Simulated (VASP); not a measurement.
Input of a VASP 6.6.1 run:

The input POSCAR:

```
PbS2
1.0
    0.0000000000      3.3652050266      3.3652050266
    3.3652050266      0.0000000000      3.3652050266
    3.3652050266      3.3652050266      0.0000000000
Pb S
1 2
Direct
    0.0000000000      0.0000000000      0.0000000000
    0.2500000000      0.2500000000      0.2500000000
    0.7500000000      0.7500000000      0.7500000000
```

The input INCAR.step1:

```
SYSTEM = PbS2
ALGO     = Normal         ! electronic algorithm
EDIFF    = 1E-5           ! SCF threshold, eV
ENCUT    = 520            ! plane-wave cutoff, eV
GGA      = PE             ! functional
ISIF     = 2              ! what is computed and relaxed
ISMEAR   = -1             ! smearing method
LASPH    = .TRUE.         ! aspherical terms in the spheres
LCHARG   = .FALSE.        ! write CHGCAR
LREAL    = .FALSE.        ! projectors in reciprocal space
LWAVE    = .TRUE.         ! write WAVECAR
NBANDS   = 20             ! bands
NELM     = 100            ! most SCF steps
PREC     = Accurate       ! precision mode
SIGMA    = 0.02           ! smearing width, eV
```

INCAR.step2

```
SYSTEM = PbS2
AEXX     = 0.5            ! exact-exchange fraction
ALGO     = Normal         ! electronic algorithm
EDIFF    = 1E-6           ! SCF threshold, eV
ENCUT    = 520            ! plane-wave cutoff, eV
GGA      = PE             ! functional
HFSCREEN = 0.5            ! screening, 1/A
ISIF     = 2              ! what is computed and relaxed
ISMEAR   = -1             ! smearing method
ISTART   = 1            
LASPH    = .TRUE.         ! aspherical terms in the spheres
LCHARG   = .FALSE.        ! write CHGCAR
LHFCALC  = .TRUE.         ! exact exchange
LREAL    = .FALSE.        ! projectors in reciprocal space
LWAVE    = .FALSE.        ! write WAVECAR
NBANDS   = 20             ! bands
NELM     = 100            ! most SCF steps
PREC     = Accurate       ! precision mode
PRECFOCK = Normal       
SIGMA    = 0.02           ! smearing width, eV
```

File KPOINTS:

```
k-points
0
G
  4 4 4
  0 0 0
```

Potentials or basis: VASP PAW PBE potentials, release 64 (Pb_d, S).

The run is started by

```console
$ cat potpaw_PBE.64/Pb_d/POTCAR potpaw_PBE.64/S/POTCAR > POTCAR
$ cp INCAR.step1 INCAR
$ mpirun -np 1 vasp_std > vasp.out
$ cp INCAR.step2 INCAR
$ mpirun -np 1 vasp_std > vasp.out
```

**Question.** Predict the pressure.

**Answer.** -2.9 GPa.

**Question.** Predict the band gap on the k mesh.

**Answer.** None (metal or under the smearing width).

Caveat: the k mesh is coarse (spacing up to 0.40 Å⁻¹), so the values aren't converged; the PAW data sets were made with another functional, which shifts forces and pressure a little. The run has no spin-orbit coupling, so splittings on Pb are missing.

Cost: the VASP run behind this (3 atoms in its input) took 15 min of wall time on one MPI rank of Intel Xeon 6975P-C (Granite Rapids). The host was shared with other jobs.
